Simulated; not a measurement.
Level of theory: DFT PBE, scalar-relativistic, plane waves, PAW. Settings: cutoff 420 eV, Γ-centred meshes spaced at most about 0.3 Å⁻¹ (2π included), Gaussian smearing. No spin polarisation in the final relaxations.

Temperature and zero-point effects are left out. All come from trial cells, and lower structures may exist.

Problem. These unrelaxed guesses for AlB₃As₄ are each relaxed within their symmetry. Order them by the energy at which they end, lowest first.
1.

```cif
data_structure
_symmetry_space_group_name_H-M 'P-43m'
_symmetry_Int_Tables_number 215
_cell_length_a 5.1205
_cell_length_b 5.1205
_cell_length_c 5.1205
_cell_angle_alpha 90.000
_cell_angle_beta 90.000
_cell_angle_gamma 90.000
_cell_volume 134.25
loop_
_atom_site_label
_atom_site_type_symbol
_atom_site_symmetry_multiplicity
_atom_site_Wyckoff_symbol
_atom_site_fract_x
_atom_site_fract_y
_atom_site_fract_z
_atom_site_occupancy
Al1 Al 1 a 0.00000 0.00000 0.00000 1
B1 B 3 c 0.00000 0.50000 0.50000 1
As1 As 4 e 0.25000 0.25000 0.75000 1
```

2.

```cif
data_structure
_symmetry_space_group_name_H-M 'I-42m'
_symmetry_Int_Tables_number 121
_cell_length_a 5.1205
_cell_length_b 5.1205
_cell_length_c 10.2409
_cell_angle_alpha 90.000
_cell_angle_beta 90.000
_cell_angle_gamma 90.000
_cell_volume 268.51
loop_
_atom_site_label
_atom_site_type_symbol
_atom_site_symmetry_multiplicity
_atom_site_Wyckoff_symbol
_atom_site_fract_x
_atom_site_fract_y
_atom_site_fract_z
_atom_site_occupancy
Al1 Al 2 b 0.50000 0.50000 0.00000 1
B1 B 4 d 0.00000 0.50000 0.25000 1
B2 B 2 a 0.00000 0.00000 0.00000 1
As1 As 8 i 0.25000 0.75000 0.12500 1
```

3.

```cif
data_structure
_symmetry_space_group_name_H-M 'P-4m2'
_symmetry_Int_Tables_number 115
_cell_length_a 3.6207
_cell_length_b 3.6207
_cell_length_c 10.2409
_cell_angle_alpha 90.000
_cell_angle_beta 90.000
_cell_angle_gamma 90.000
_cell_volume 134.25
loop_
_atom_site_label
_atom_site_type_symbol
_atom_site_symmetry_multiplicity
_atom_site_Wyckoff_symbol
_atom_site_fract_x
_atom_site_fract_y
_atom_site_fract_z
_atom_site_occupancy
Al1 Al 1 d 0.00000 0.00000 0.50000 1
B1 B 1 a 0.00000 0.00000 0.00000 1
B2 B 2 f 0.50000 0.50000 0.25000 1
As1 As 2 g 0.50000 0.00000 0.12500 1
As2 As 2 g 0.00000 0.50000 0.37500 1
```

Solution. 3 (ends in P-4m2, 0 meV/atom), 2 (ends in I-42m, 14 meV/atom), 1 (ends in P-43m, 66 meV/atom).

Cells relaxed within their symmetry can be saddle points. Some candidate types were left out of the draw beforehand, so a known form may be missing.

Cost: 3 of the runs behind this (PBE cell relaxation; inputs of 8 atoms) needed 13 to 50 s of wall time each, on one thread of AMD EPYC 9R45 (Zen 5). Launch command: `dft run input.yaml --threads 1 --pin off --max-ram 2560MiB --backend cpu --events-out ev --progress --plain --runs-dir out`. The hosts were shared, and the program was a development build.
